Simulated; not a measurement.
**Polarity and tunnelling in Mg/BP/ZrB2**

Wanted: the change of resistance of Mg/BP/ZrB2 with the barrier's polarity. The lower electrode is Mg hcp(0001), the upper one ZrB2 AlB2(0001); the barrier is BP zinc blende(111) (whole bilayers). In the first transport cell, after relaxation, the nearest pair of electrode and barrier is Mg–P at 2.58 Å, along the normal, at the lower face and B–P at 2.94 Å, along the normal, too long for a bond, at the upper one. A gap without bonds adds to the barrier. All share a net of side 3.204 Å, which strains the lower electrode by +0.4 %, the upper one by +0.8 % and the barrier by -0.4 %, against typed lattice constants near PBE's. The first steps treat the bulk electrodes alone.

Calculated with an electronic-structure code; PBE DFT, plane waves, PAW files, in the first sound run; inputs show where later runs differ.

**1. The structure**

Symmetry: P6_3/mmc, No. 194, hexagonal system. Conventional cell: a = 3.204 Å, b = 3.204 Å, c = 5.174 Å, α = 90.00°, β = 90.00°, γ = 120.00°. Mg has 12 Mg at 3.18 to 3.20 Å nearest.

**2. Layer spacing of the electrode, 2 atoms, electrode Mg hcp(0001)**

The electrode is held to the junction's net and relaxed along the normal; its spacing is used for the ideal lead layers.

input.yaml

```yaml
crystal:
  lattice:
    - [3.204, 0.0, 0.0]
    - [-1.602, 2.7747453937, 0.0]
    - [0.0, 0.0, 5.1740557994]
  atoms:
    - { symbol: Mg, position: [0.0, 0.0, 0.0] }
    - { symbol: Mg, position: [0.3333333333, 0.6666666667, 0.5] }
kpoints:
  mp_grid: { grid: [12, 12, 6] }
scf:
  occupations: { method: fermi_dirac, width: 0.1 }
  max_iter: 150
hamiltonian:
  xc: pbe
relax:
  f_tol: 0.01
  max_steps: 40
  cell: { fix: [a, b, angles] }
```

Launch:

```bash
$ dft run input.yaml --threads 4 --pin off --max-ram 10240MiB --backend cpu --events-out ev --progress --plain --runs-dir out
```

Numbers of over 12 decimals in the logs are rounded to 6 here.

Output:

```text
Engine: dft, aarch64-unknown-linux-gnu
Pseudopotentials: kind: paw
Pseudopotential: Mg, paw, valence charge 10, recommended cutoff 420 eV (normal), Mg.paw
Functional definition: PBE
  parameter kappa = 0.804
  parameter beta = 0.066725
  exchange = pbe_x(kappa = kappa, mu = beta*pi^2/3)
  correlation = pbe_c(beta = beta)
Crystal: 2 atoms, lattice volume = 45.999 Å³
Basis set: ecut = 420 eV, 917 PW (Γ), exchange–correlation on 48×48×72 points (8 copies of the dense FFT grid, shifted against one another)
Bands: 14, of which v1, the nominal top of the filled ones, is band 10 counted from 1 (9 counted from 0)
Symmetry: 24 space group operations
Space group: P63/mmc (ITA 194), of the structure as read, at distance tolerance 3.6e-5 Å
k-points: 76 of 864
Non-local potential: Mg, projectors of the file, l = 0: 3, l = 1: 2, l = 2: 1
PAW form: soft (Blöchl's): semilocal exchange-correlation on the pseudo side does not see the compensation charge
PAW one-centre angular grid: Mg, 110 points (default); XC on 64 Gauss nodes
Initial density: superposition of atomic densities (neutral atoms: chi_scale 0, normalization atom), corrected by the library's trained network
Initial wavefunctions: pseudopotential atomic-orbital guess
Functional: x = pbe(κ = 0.804, μ = 0.219515), c = pbe(β = 0.066725)
SCF iter   1: F=—  HF=-3847.623045 eV  |F-HF|=—  |Δ(HF+E_count)|=         —  Δρ=8.86e-4  dr2=4.25e-4  ethr=1.77e-3  ⟨swp⟩=5.0  Hψ=5355  notcnv=0
preconditioner: auto → none  [metal: Δε(μ)=0.216 eV  Ē_g=6.894 eV  σ=0.100 eV  W_gap=0.40  n_scr=8 (ndim 8)  ℏωp=10.9 eV  f_vac=0.000  D(μ)=0.82/eV (n_scr^D=2)  sad-step TF]
SCF iter   2: F=—  HF=-3847.622650 eV  |F-HF|=—  |Δ(HF+E_count)|=   3.95e-4  Δρ=5.86e-4  dr2=1.89e-4  ethr=2.12e-6  ⟨swp⟩=2.0  Hψ=2222  notcnv=0
SCF iter   3: F=—  HF=-3847.622665 eV  |F-HF|=—  |Δ(HF+E_count)|=   1.47e-5  Δρ=2.67e-4  dr2=1.61e-5  ethr=9.43e-7  ⟨swp⟩=2.0  Hψ=1833  notcnv=0
SCF iter   4: F=—  HF=-3847.622665 eV  |F-HF|=—  |Δ(HF+E_count)|=   4.08e-8  Δρ=1.03e-4  dr2=2.14e-6  ethr=8.05e-8  ⟨swp⟩=2.0  Hψ=1678  notcnv=0
iter 5 did not close the SCF: its close was put off for the readings that it lacked (scf_convergence_deferred on its scf_iter line)
SCF iter   5: F=-3847.622663 eV  HF=-3847.622663 eV  |F-HF|=4.93e-9  |Δ(HF+E_count)|=   2.08e-6  Δρ=5.78e-6  dr2=5.80e-9  ethr=1.07e-8  ⟨swp⟩=2.0  Hψ=1729  notcnv=0
SCF iter   6: F=-3847.622663 eV  HF=-3847.622663 eV  |F-HF|=3.51e-9  |Δ(HF+E_count)|=   8.87e-9  Δρ=3.58e-6  dr2=2.42e-9  ethr=2.90e-11  ⟨swp⟩=1.9  Hψ=3390  notcnv=0
SCF 1 converged in 6 iterations: F = -3847.622663 eV  dr2 = 2.42e-9
  greatest PAW one-centre occupation: 1.000 electrons in one spin orbital (limit 2), on the Mg atom at site 1 (counted from 0), in its partial waves of l = 0
relax step   1: F+E_penalty+E_count = -3847.62266267 eV  Δ(F+E_penalty+E_count) = +0.000e0 eV  max|allowed force component| = 9.252e-18 eV/Å  Δτ_max = 0.0000 Å  P = -0.049 GPa  Ω = 45.999 Å³  fix = [a, b, alpha, beta, gamma]  reactions: a +0.028, b +0.028 GPa  (6 SCF iters, dr2 threshold 1.00e-7 eV, accepted)
Crystal: 2 atoms, lattice volume = 45.912 Å³
Initial density: handed on by an earlier stage of this run
Initial wavefunctions: those handed on with the density
iter 1 solved again at ethr=2.36e-9 eV; its pass at ethr=3.10e-3 eV (dr2=4.71e-7 eV) is discarded
SCF iter   1: F=—  HF=-3847.622725 eV  |F-HF|=—  |Δ(HF+E_count)|=         —  Δρ=2.85e-5  dr2=4.77e-7  ethr=2.36e-9  ⟨swp⟩=3.0  Hψ=8084  notcnv=0
preconditioner: auto → none  [metal: Δε(μ)=0.031 eV  Ē_g=6.906 eV  σ=0.100 eV  W_gap=0.08  n_scr=8 (ndim 8)  ℏωp=11.0 eV  f_vac=0.000  D(μ)=0.82/eV (n_scr^D=2)]
SCF iter   2: F=-3847.622734 eV  HF=-3847.622734 eV  |F-HF|=9.72e-8  |Δ(HF+E_count)|=   9.44e-6  Δρ=1.30e-5  dr2=9.90e-8  ethr=5.06e-10  ⟨swp⟩=3.3  Hψ=3758  notcnv=0
SCF 2 converged in 2 iterations: F = -3847.622734 eV  dr2 = 9.90e-8
relax step   2: F+E_penalty+E_count = -3847.62273399 eV  Δ(F+E_penalty+E_count) = -7.132e-5 eV  max|allowed force component| = 9.252e-18 eV/Å  Δτ_max = 0.0000 Å  P = +0.019 GPa  Ω = 45.912 Å³  energy of the carried Pulay correction = +1.680e-6 eV  fix = [a, b, alpha, beta, gamma]  reactions: a +0.057, b +0.057 GPa  (2 SCF iters, dr2 threshold 1.01e-7 eV, accepted)
Crystal: 2 atoms, lattice volume = 45.878 Å³
Basis set: ecut = 420 eV, 905 PW (Γ), exchange–correlation on 48×48×72 points (8 copies of the dense FFT grid, shifted against one another)
iter 1 solved again at ethr=1.50e-9 eV; its pass at ethr=3.10e-3 eV (dr2=3.00e-7 eV) is discarded
SCF iter   1: F=—  HF=-3847.622732 eV  |F-HF|=—  |Δ(HF+E_count)|=         —  Δρ=2.40e-5  dr2=3.44e-7  ethr=1.50e-9  ⟨swp⟩=2.1  Hψ=7321  notcnv=0
preconditioner: auto → none  [metal: Δε(μ)=0.035 eV  Ē_g=6.909 eV  σ=0.100 eV  W_gap=0.09  n_scr=8 (ndim 8)  ℏωp=11.0 eV  f_vac=0.000  D(μ)=0.81/eV (n_scr^D=2)]
SCF iter   2: F=—  HF=-3847.622741 eV  |F-HF|=—  |Δ(HF+E_count)|=   8.40e-6  Δρ=1.12e-5  dr2=7.26e-8  ethr=1.50e-9  ⟨swp⟩=2.1  Hψ=1254  notcnv=0
SCF iter   3: F=-3847.622740 eV  HF=-3847.622740 eV  |F-HF|=5.09e-11  |Δ(HF+E_count)|=   7.00e-8  Δρ=7.28e-7  dr2=2.34e-10  ethr=3.98e-11  ⟨swp⟩=3.1  Hψ=4127  notcnv=0
SCF 3 converged in 3 iterations: F = -3847.622740 eV  dr2 = 2.34e-10
relax step   3: F+E_penalty+E_count = -3847.62274044 eV  Δ(F+E_penalty+E_count) = -6.455e-6 eV  max|allowed force component| = 1.388e-17 eV/Å  Δτ_max = 0.0000 Å  P = +0.046 GPa  Ω = 45.878 Å³  energy of the carried Pulay correction = +2.337e-6 eV  fix = [a, b, alpha, beta, gamma]  reactions: a +0.069, b +0.069 GPa  (3 SCF iters, dr2 threshold 7.96e-9 eV, accepted)
Initial wavefunctions: pseudopotential atomic-orbital guess (no wavefunctions were taken with the density)
iter 1 solved again at ethr=2.83e-8 eV; its pass at ethr=3.10e-3 eV (dr2=5.65e-6 eV) is discarded
SCF iter   1: F=—  HF=-3847.622729 eV  |F-HF|=—  |Δ(HF+E_count)|=         —  Δρ=1.51e-6  dr2=7.96e-10  ethr=2.83e-8  ⟨swp⟩=3.6  Hψ=8469  notcnv=0
SCF iter   2: F=—  HF=-3847.622738 eV  |F-HF|=—  |Δ(HF+E_count)|=   9.14e-6  Δρ=6.81e-7  dr2=4.65e-11  ethr=3.98e-12  ⟨swp⟩=3.0  Hψ=2241  notcnv=0
SCF iter   3: F=-3847.622738 eV  HF=-3847.622738 eV  |F-HF|=1.96e-11  |Δ(HF+E_count)|=  3.41e-11  Δρ=3.29e-7  dr2=1.10e-11  ethr=1.00e-12  ⟨swp⟩=5.0  Hψ=3874  notcnv=0
SCF 4 converged in 3 iterations: F = -3847.622738 eV  dr2 = 1.10e-11
relax step   4: F+E_penalty+E_count = -3847.62273776 eV  Δ(F+E_penalty+E_count) = +2.687e-6 eV  max|allowed force component| = 1.619e-17 eV/Å  Δτ_max = 0.0000 Å  P = +0.046 GPa  Ω = 45.878 Å³  fix = [a, b, alpha, beta, gamma]  reactions: a +0.069, b +0.069 GPa  stress off target by 1.05e-3 GPa on what of the cell is left free  SCF on the basis re-selected at this cell (its energy is not comparable with the rows above)  (3 SCF iters)
basis re-selected at this cell: Δ(F+E_penalty+E_count) = +2.687e-6 eV, ΔP = +0.000 GPa vs the last step (what re-selecting the basis moved, of the pressure what is left beyond the Pulay correction that the steps carried, after the strain that the cell walked since its last selection, with what the two solves' SCF thresholds leave and, on support functions, any second-order correction that the steps lacked; it is no m [...]
SCF converged after 3 iterations
Free energy (F): -3847.622738 eV
Harris-Foulkes:  -3847.622738 eV  (|F-HF|=1.96e-11)
Internal energy: -3847.596230 eV  (E = F + TS)
E sigma→0 (E₀):  -3847.609484 eV
Entropy (-TS):   -0.026508 eV (-13.254 meV/atom)
Fermi energy:    5.627920 eV
--- Per-component energies (eV) ---
  E_band       = -714.766411
  E_kinetic    = 149.674587
  E_local      = -3240.299218  (includes V_loc(G=0)·N_el)
  E_nonlocal   = 191.379206
  E_hartree    = 1157.165705
  E_xc         = -56.829099
  E_vxc        = -73.310825  (∫ρ·V_xc dr)
  E_paw        = -585.045566  (= ΣΔE_a)
  E_vpaw       = -56.541552  (= ΣTr[D̂ρ^β])
  E_aug_tail   = -0.000007  (compensation charges beyond the density's cutoff)
  E_ewald      = -1463.641839
  E_smearing   = -0.026508  (= −TS)
  E_closure    = -0.000000  (closes the sum)
  Σ components = -3847.622738   (vs F -3847.622738, Δ=0.00e0)
--- Forces (eV/Å), atoms counted from 1 ---
  atom   1  Mg    -0.00000000     0.00000000     0.00000000
  atom   2  Mg    -0.00000000    -0.00000000     0.00000000
  max |Σ_I F_I| component: 1.39e-17 eV/Å
--- Stress (GPa, compression-positive) ---
        0.069196      -0.000000       0.000000
        0.000000       0.069196       0.000000
        0.000000       0.000000       0.001050
  P = ⅓ Tr σ = 0.0465 GPa (0.465 kbar)
--- Relaxed structure (3 steps of the walk, 3 accepted, 1 SCFs on fresh bases) ---
  F+E_penalty+E_count = -3847.62273776 eV   max|allowed force component| = 1.619e-17 eV/Å   (the final SCF, on the basis selected at the relaxed cell)
  cell:  # Å, volume = 45.8781 Å³
    - [3.204000, 0, 0.0]
    - [-1.602000, 2.774745, 0.0]
    - [0.0, 0.0, 5.160481]
  atoms:
    - { symbol: Mg, position: [9.251858539620035e-18, -5.08852219630634e-17, 0.0] }
    - { symbol: Mg, position: [0.333333, 0.666667, 0.500000] }
```

The job ended after 2 s (4 threads of Arm Neoverse V1, shared host; peak memory 0.33 GiB).

Step by step:

```
step  energy less that of the first step (eV)  largest force component (eV/Å)  pressure (GPa)  volume (Å³)
   1                                   0.0000                          0.0000           -0.05        46.00
   2                                  -0.0001                          0.0000            0.02        45.91
   3                                  -0.0001                          0.0000            0.05        45.88
  4*                                  -0.0001                          0.0000            0.05        45.88
```

Relaxation steps marked * repeat the geometry before them on a plane-wave basis chosen anew for their cell, so energy and pressure can jump there.

The run keeps the 24 symmetry operations that it works with, so distortions that break them were not tested.

```
conventional cell, symmetrised  before  after  change
                         a (Å)   3.204  3.204  -0.0 %
                         b (Å)   3.204  3.204  -0.0 %
                         c (Å)   5.174  5.160  -0.3 %
              volume (Å³/atom)   23.00  22.94  -0.3 %
```

The relaxed structure:

```
Mg
1.0
     3.20400    0.00000    0.00000
    -1.60200    2.77475    0.00000
     0.00000    0.00000    5.16048
Mg
2
Cartesian
  0.0000 0.0000 0.0000
  0.0000 1.8498 2.5802
```

Numbers from this step:

| Quantity | Value |
| --- | --- |
| free energy | -3847.6227 eV |
| Fermi energy | 5.628 eV |
| pressure | 0.04648 GPa |

The cell shrank by 0.3 % in volume.

**3. Layer spacing of the electrode, 3 atoms, electrode ZrB2 AlB2(0001)**

System of this step: ZrB2. The structure is hexagonal, space group P6/mmm (No. 191). Conventional cell: a = 3.204 Å, b = 3.204 Å, c = 3.531 Å, α = 90.00°, β = 90.00°, γ = 120.00°. Nearest to Zr lie 12 B at 2.56 Å. Nearest to B lie 3 B at 1.85 Å and 6 Zr at 2.56 Å. Farther neighbours are not listed.

The electrode is held to the junction's net and relaxed along the normal; its spacing is used for the ideal lead layers.

input.yaml, the sections that differ from step 2:

```yaml
crystal:
  lattice:
    - [3.204, 0.0, 0.0]
    - [-1.602, 2.7747453937, 0.0]
    - [0.0, 0.0, 3.531245283]
  atoms:
    - { symbol: Zr, position: [0.0, 0.0, 0.0] }
    - { symbol: B, position: [0.3333333333, 0.6666666667, 0.5] }
    - { symbol: B, position: [0.6666666667, 0.3333333333, 0.5] }
kpoints:
  mp_grid: { grid: [12, 12, 9] }
# scf, hamiltonian, relax: as in step 2
```

Output:

```text
[...]
Crystal: 3 atoms, lattice volume = 31.394 Å³
Basis set: ecut = 420 eV, 599 PW (Γ), exchange–correlation on 48×48×48 points (8 copies of the dense FFT grid, shifted against one another)
Bands: 13, of which v1, the nominal top of the filled ones, is band 9 counted from 1 (8 counted from 0)
Symmetry: 24 space group operations
[...]
k-points: 95 of 1296
[...]
SCF iter   1: F=—  HF=-4498.716455 eV  |F-HF|=—  |Δ(HF+E_count)|=         —  Δρ=1.64e-3  dr2=7.56e-4  ethr=1.77e-3  ⟨swp⟩=4.8  Hψ=5975  notcnv=0
[...]
SCF iter   6: F=-4498.716380 eV  HF=-4498.716380 eV  |F-HF|=1.61e-9  |Δ(HF+E_count)|=   2.43e-8  Δρ=2.68e-6  dr2=2.04e-9  ethr=5.56e-10  ⟨swp⟩=4.0  Hψ=3766  notcnv=0
SCF 1 converged in 6 iterations: F = -4498.716380 eV  dr2 = 2.04e-9
[...]
relax step   1: F+E_penalty+E_count = -4498.71637980 eV  Δ(F+E_penalty+E_count) = +0.000e0 eV  max|allowed force component| = 1.850e-17 eV/Å  Δτ_max = 0.0000 Å  P = -4.221 GPa  Ω = 31.394 Å³  fix = [a, b, alpha, beta, gamma]  reactions: a -5.858, b -5.858 GPa  (6 SCF iters, dr2 threshold 1.00e-7 eV, accepted)
Crystal: 3 atoms, lattice volume = 31.255 Å³
[...]
SCF iter   4: F=-4498.716557 eV  HF=-4498.716557 eV  |F-HF|=1.06e-9  |Δ(HF+E_count)|=   1.27e-7  Δρ=2.61e-5  dr2=8.64e-8  ethr=1.67e-9  ⟨swp⟩=4.0  Hψ=4037  notcnv=0
SCF 2 converged in 4 iterations: F = -4498.716557 eV  dr2 = 8.64e-8
relax step   2: F+E_penalty+E_count = -4498.71655721 eV  Δ(F+E_penalty+E_count) = -1.774e-4 eV  max|allowed force component| = 7.012e-31 eV/Å  Δτ_max = 0.0000 Å  P = -3.268 GPa  Ω = 31.255 Å³  energy of the carried Pulay correction = +1.719e-4 eV  fix = [a, b, alpha, beta, gamma]  reactions: a -5.371, b -5.371 GPa  (4 SCF iters, dr2 threshold 3.00e-7 eV, accepted)
Crystal: 3 atoms, lattice volume = 31.324 Å³
[...]
SCF iter   3: F=-4498.716673 eV  HF=-4498.716673 eV  |F-HF|=8.00e-8  |Δ(HF+E_count)|=   9.81e-7  Δρ=3.44e-5  dr2=2.29e-7  ethr=1.67e-9  ⟨swp⟩=2.9  Hψ=4712  notcnv=0
SCF 3 converged in 3 iterations: F = -4498.716673 eV  dr2 = 2.29e-7
relax step   3: F+E_penalty+E_count = -4498.71667284 eV  Δ(F+E_penalty+E_count) = -1.156e-4 eV  max|allowed force component| = 1.419e-16 eV/Å  Δτ_max = 0.0000 Å  P = -3.744 GPa  Ω = 31.324 Å³  energy of the carried Pulay correction = +8.616e-5 eV  fix = [a, b, alpha, beta, gamma]  reactions: a -5.615, b -5.615 GPa  (3 SCF iters, dr2 threshold 3.00e-7 eV, accepted)
[...]
SCF iter   5: F=-4498.716585 eV  HF=-4498.716585 eV  |F-HF|=9.09e-13  |Δ(HF+E_count)|=  5.37e-11  Δρ=1.48e-7  dr2=2.76e-12  ethr=1.00e-12  ⟨swp⟩=5.1  Hψ=5059  notcnv=0
SCF 4 converged in 5 iterations: F = -4498.716585 eV  dr2 = 2.76e-12
relax step   4: F+E_penalty+E_count = -4498.71658520 eV  Δ(F+E_penalty+E_count) = +8.764e-5 eV  max|allowed force component| = 1.789e-16 eV/Å  Δτ_max = 0.0000 Å  P = -3.749 GPa  Ω = 31.324 Å³  fix = [a, b, alpha, beta, gamma]  reactions: a -5.618, b -5.618 GPa  stress off target by 1.11e-2 GPa on what of the cell is left free  SCF on the basis re-selected at this cell (its energy is not comparable with the rows above)  (5 SCF iters)
[...]
SCF converged after 5 iterations
Free energy (F): -4498.716585 eV
[...]
Internal energy: -4498.708213 eV  (E = F + TS)
E sigma→0 (E₀):  -4498.712399 eV
Entropy (-TS):   -0.008372 eV (-2.791 meV/atom)
Fermi energy:    15.522225 eV
[...]
--- Stress (GPa, compression-positive) ---
       -5.617836       0.000000      -0.000000
        0.000000      -5.617836      -0.000000
       -0.000000      -0.000000      -0.011122
  P = ⅓ Tr σ = -3.7489 GPa (-37.489 kbar)
--- Relaxed structure (3 steps of the walk, 3 accepted, 1 SCFs on fresh bases) ---
[...]
cell:  # Å, volume = 31.3241 Å³
    - [3.204000, 0, 0.0]
    - [-1.602000, 2.774745, 0.0]
    - [0.0, 0.0, 3.523406]
  atoms:
    - { symbol: Zr, position: [0, 0, 0.0] }
    - { symbol: B, position: [0.333333, 0.666667, 0.500000] }
    - { symbol: B, position: [0.666667, 0.333333, 0.500000] }
```

Wall time 2.3 s (4 threads); peak memory 0.35 GiB.

Step by step:

```
step  energy less that of the first step (eV)  largest force component (eV/Å)  pressure (GPa)  volume (Å³)
   1                                   0.0000                          0.0000           -4.22        31.39
   2                                  -0.0002                          0.0000           -3.27        31.25
   3                                  -0.0003                          0.0000           -3.74        31.32
  4*                                  -0.0002                          0.0000           -3.75        31.32
```

Relaxation steps marked * repeat the geometry before them on a plane-wave basis chosen anew for their cell, so energy and pressure can jump there.

Forces are held to the 24 operations that the run works with; a distortion that breaks them can't arise in this run.

```
conventional cell, symmetrised  before  after  change
                         a (Å)   3.204  3.204  -0.0 %
                         b (Å)   3.204  3.204  -0.0 %
                         c (Å)   3.531  3.523  -0.2 %
              volume (Å³/atom)   10.46  10.44  -0.2 %
```

The relaxed structure:

```cif
data_structure
_symmetry_space_group_name_H-M 'P 1'
_symmetry_Int_Tables_number 1
_cell_length_a 3.2040
_cell_length_b 3.2040
_cell_length_c 3.5234
_cell_angle_alpha 90.000
_cell_angle_beta 90.000
_cell_angle_gamma 120.000
_cell_volume 31.32
loop_
_atom_site_label
_atom_site_type_symbol
_atom_site_fract_x
_atom_site_fract_y
_atom_site_fract_z
_atom_site_occupancy
Zr1 Zr 0.00000 0.00000 0.00000 1
B2 B 0.33333 0.66667 0.50000 1
B3 B 0.66667 0.33333 0.50000 1
```

This step gave:

- free energy: -4498.7166 eV
- Fermi energy: 15.52 eV
- pressure: -3.749 GPa

[end of part 1 of 7]

[Logs are printed without paths, hosts, clocks, repeated set-up lines and the standing remarks that a program may print on its own settings, such as how far it seeks lower states.]

[Hosts, paths, dates, database ids (printed as entryN), source tags and the programs' standing remarks are cut or masked in the printed files.]
